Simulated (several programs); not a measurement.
## BeI₂ (3R-MoS2 type) from semi-empirical methods to plane-wave DFT

BeI₂ in the 3R-MoS2 structure, relaxed with r2SCAN+rVV10 in the unnamed code, was computed with several methods. It is trigonal, R3m (No. 160); a = 3.785 Å, c = 21.010 Å in the conventional setting, 28.96 Å³ an atom. Around Be lie 6 I at 2.77 Å; around I lie 3 Be at 2.77 Å. No spin polarisation. The prototype was imposed, so other structures may be more stable.

Space group R3m:H (No. 160). a = 3.785 Å, b = 3.785 Å, c = 21.010 Å, α = 90.00°, β = 90.00°, γ = 120.00°

| atom | site | symmetry | x | y | z |
| --- | --- | --- | --- | --- | --- |
| Be | 3a | 3m | 0.6667 | 0.3333 | 0.3333 |
| I | 3a | 3m | 0.3333 | 0.6667 | 0.2526 |
| I | 3a | 3m | 0.6667 | 0.3333 | 0.0808 |

Gaps and times are for a single point on this cell; volume and bulk modulus come from each method's own relaxation or energy curve at fixed shape, which is too stiff where a cell has free coordinates or axes. Times are rough, from shared hosts (Arm Neoverse V1; Arm Neoverse V2). A double dagger marks a value from a curve with shape and coordinates held. PM6 (MOPAC), PM7 (MOPAC), GFN1-xTB (tblite), GFN2-xTB (tblite) treat a cluster of cells at its zone centre, which samples few k points: where these miss a band edge, the gap comes out too large for that reason alone. Gaps from k meshes are read at a limited set of points (mesh, symmetry points, PBE's band edges), so each method's own least gap may be somewhat smaller. xTB and the PM methods were fitted mostly to molecules, and can miss a solid's gap by electronvolts. Minimal bases can be far off for gaps. Times of the plane-wave ladder aren't listed, since it ran on unlike processors and cards. Curves at held shape can't give the bulk modulus of a layered or molecular crystal, so none is listed. GLLB-SC's gap includes the derivative discontinuity. G0W0 is at finite bands, cutoff and mesh. d marks a direct gap, i an indirect one (no mark: not told apart), a dash a value that wasn't computed or didn't pass its checks.

| method | kind | gap (eV) | own volume (Å³/atom) | bulk modulus (GPa) | atoms computed | processor time |
| --- | --- | --- | --- | --- | --- | --- |
| light PBE (260 eV and a coarse mesh) | light plane-wave | 1.35 i | – | – | 3 | 2.2 s |
| PBE/single zeta (GPAW) | small basis | 0.51 i | – | – | 3 | – |
| GFN1-xTB (tblite) | tight binding | 2.34 | 30.68‡ | – | cluster | – |
| GFN2-xTB (tblite) | tight binding | 3.22 | – | – | cluster | – |
| PM7 (MOPAC) | semi-empirical | 7.70 | 29.19‡ | – | cluster | – |
| PM6 (MOPAC) | semi-empirical | 5.87 | – | – | cluster | – |
| PBE | semilocal | 1.36 i | – | – | 3 | – |
| PBE/SZV (CP2K) | small basis | 0.45 i | – | – | 3 | – |
| PBE/DZVP (CP2K) | small basis | 1.32 i | – | – | 3 | – |
| r2SCAN | semilocal | 1.70 i | – | – | 3 | – |
| GLLB-SC (GPAW) | model potential | 2.48 | – | – | 3 | – |
| G0W0@r2SCAN (140 eV screening cutoff) | many-body | 2.60 | – | – | 3 | – |
| G0W0@PBE (210 eV screening cutoff) | many-body | 2.46 | – | – | 3 | – |

Against r2SCAN (1.70 eV) and with closed or daggered gaps left aside, the nearest gap at the points sampled is that of PBE (-0.34 eV) and the farthest that of PM7 (MOPAC) (+6.00 eV). r2SCAN is only a yardstick of convenience: semilocal gaps usually lie below measured ones, which GLLB-SC and hybrids aim to mend.

Spin-orbit coupling is left out, which matters wherever the heavy atoms make up the band edges.
